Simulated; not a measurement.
Method: DFT PBE, scalar-relativistic, plane waves, PAW. All cells share a 420 eV cutoff and Γ-centred k meshes spaced at most about 0.3 Å⁻¹ (about 0.25 or finer for metals, 2π included). No spin polarisation.

Each guess is relaxed in cell and atoms at zero pressure, on a coarse mesh first where it starts far from rest and then on a converged one. The steps can't lower the symmetry of the start, but it can rise. Energies are static (0 K, no zero-point motion).

Two unrelaxed guesses for Na2Al2O:

A.

```xyz
5
Lattice="4.0015 0.0000 0.0000 -2.0007 3.4654 0.0000 0.0000 0.0000 6.3133" Properties=species:S:1:pos:R:3 pbc="T T T"
Na    2.0008    1.1551    2.2505
Na    0.0000    2.3103    4.0628
Al    2.0008    1.1551    4.6678
Al    0.0000    2.3103    1.6454
O     0.0000    0.0000    0.0000
```

B.

```xyz
5
Lattice="2.5209 1.4554 3.9913 -2.5209 1.4554 3.9913 0.0000 -2.9109 3.9913" Properties=species:S:1:pos:R:3 pbc="T T T"
Na    0.0000    0.0000    7.9094
Na    0.0000    0.0000    4.0644
Al    0.0000    0.0000    1.8716
Al    0.0000    0.0000   10.1022
O     0.0000    0.0000    5.9869
```

Question: Where do they end, and which end is lower?

Answer: A ends lower, by 0.31 eV/atom. A: P-3m1 at 17.5 Å³/atom → P-3m1 at 17.9 Å³/atom; B: R-3m at 17.6 Å³/atom → R-3m at 22.0 Å³/atom. Counting Al or Na atoms around O (for each partner element, those within 1.25 times its shortest distance or 1.15 times the sum of covalent radii, where it is the nearest in units of that sum or under 1.3; the shortest distance is added where it is long for a bond), the end of A has O 6 from 2.2 Å and the end of B has O 2. End of A. Conventional cell: a = 3.017 Å, c = 11.352 Å. Na is surrounded by 6 Na at 3.02 Å, 3 Al at 3.23 Å and 3 Na at 3.55 Å; Al is surrounded by 3 O at 2.24 Å, 6 Al at 3.02 Å and 3 Na at 3.23 Å; O has 6 Al at 2.24 Å. End of B. Conventional cell: a = 4.295 Å, c = 20.672 Å. Around Na lie 1 O at 2.31 Å, 3 Al at 3.06 Å and 3 Na at 3.37 Å; Al has 3 O at 2.53 Å, 3 Al at 2.68 Å and 3 Na at 3.06 Å; O is surrounded by 2 Na at 2.31 Å and 6 Al at 2.53 Å.

Ends held by symmetry can be saddle points.
